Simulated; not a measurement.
Theory: DFT PBE, scalar-relativistic, plane waves, PAW. All cells share a 420 eV cutoff and Γ-centred k meshes spaced about 0.3 Å⁻¹ or finer (0.25 for metals, 2π included). No spin polarisation in the final relaxations.

Temperature and zero-point effects are left out. All come from trial cells, and lower structures may exist.

**Question.** Order these relaxed structures of Sb3S5 by energy, lowest first, with the energy over the lowest of them.
A.

```cif
data_structure
_symmetry_space_group_name_H-M 'P-3m1'
_symmetry_Int_Tables_number 164
_cell_length_a 3.8622
_cell_length_b 3.8622
_cell_length_c 17.1533
_cell_angle_alpha 90.000
_cell_angle_beta 90.000
_cell_angle_gamma 120.000
_cell_volume 221.59
loop_
_atom_site_label
_atom_site_type_symbol
_atom_site_symmetry_multiplicity
_atom_site_Wyckoff_symbol
_atom_site_fract_x
_atom_site_fract_y
_atom_site_fract_z
_atom_site_occupancy
Sb1 Sb 1 b 0.00000 0.00000 0.50000 1
Sb2 Sb 2 d 0.33333 0.66667 0.10782 1
S1 S 2 d 0.66667 0.33333 0.58719 1
S2 S 2 d 0.66667 0.33333 0.19305 1
S3 S 1 a 0.00000 0.00000 0.00000 1
```

B.

```cif
data_structure
_symmetry_space_group_name_H-M 'I4/mcm'
_symmetry_Int_Tables_number 140
_cell_length_a 7.3400
_cell_length_b 7.3400
_cell_length_c 12.6829
_cell_angle_alpha 90.000
_cell_angle_beta 90.000
_cell_angle_gamma 90.000
_cell_volume 683.29
loop_
_atom_site_label
_atom_site_type_symbol
_atom_site_symmetry_multiplicity
_atom_site_Wyckoff_symbol
_atom_site_fract_x
_atom_site_fract_y
_atom_site_fract_z
_atom_site_occupancy
Sb1 Sb 8 h 0.82894 0.32894 0.00000 1
Sb2 Sb 4 a 0.50000 0.50000 0.25000 1
S1 S 16 l 0.66425 0.16425 0.14845 1
S2 S 4 c 0.50000 0.50000 0.00000 1
```

C.

```cif
data_structure
_symmetry_space_group_name_H-M 'P4mm'
_symmetry_Int_Tables_number 99
_cell_length_a 6.6116
_cell_length_b 6.6116
_cell_length_c 5.7895
_cell_angle_alpha 90.000
_cell_angle_beta 90.000
_cell_angle_gamma 90.000
_cell_volume 253.08
loop_
_atom_site_label
_atom_site_type_symbol
_atom_site_symmetry_multiplicity
_atom_site_Wyckoff_symbol
_atom_site_fract_x
_atom_site_fract_y
_atom_site_fract_z
_atom_site_occupancy
Sb1 Sb 1 b 0.50000 0.50000 0.99569 1
Sb2 Sb 2 c 0.50000 0.00000 0.66274 1
S1 S 4 d 0.76450 0.76450 0.88121 1
S2 S 1 b 0.50000 0.50000 0.39969 1
```

**Answer.** A (0 meV/atom), C (135 meV/atom), B (156 meV/atom). Forms: A P-3m1; C P4mm; B I4/mcm. Counting S atoms around Sb (those within 1.25 times the shortest such distance or 1.15 times the sum of covalent radii; a plus sign parts nearer from farther groups; the shortest distance is added where it is long for a bond; a slash parts the counts of unlike sites): A has Sb 6; C has Sb 4/1+4; B has Sb 4+4/10 from 3.0 Å.

Weakly bound directions are ill-defined at this level, which has no dispersion term (P-3m1, P4mm), and this can change margins and order among such cells. These runs have no spin–orbit coupling, which can matter for Sb. In P-3m1, P4mm an odd number of electrons in the primitive cell allows no gap without spin; a larger cell or a magnetic state could open one. With atoms moved at random, P-3m1 came back. Without a clear test, and held by symmetry: P4mm and I4/mcm. Some structure types and database cells were kept out of the candidates from the start, so a known form may be missing.

Run times: 6 of the runs behind this (PBE cell relaxation; inputs of 8 to 16 atoms) needed 40 s to 9.3 min of wall time each (median 3.6 min), on one thread of Intel Xeon at 2.5 GHz (Skylake/Cascade Lake). Launch command: `dft run input.yaml --threads 1 --pin off --max-ram 2560MiB --backend cpu --events-out ev --progress --plain --runs-dir out`. The hosts were shared, and the program was a development build.
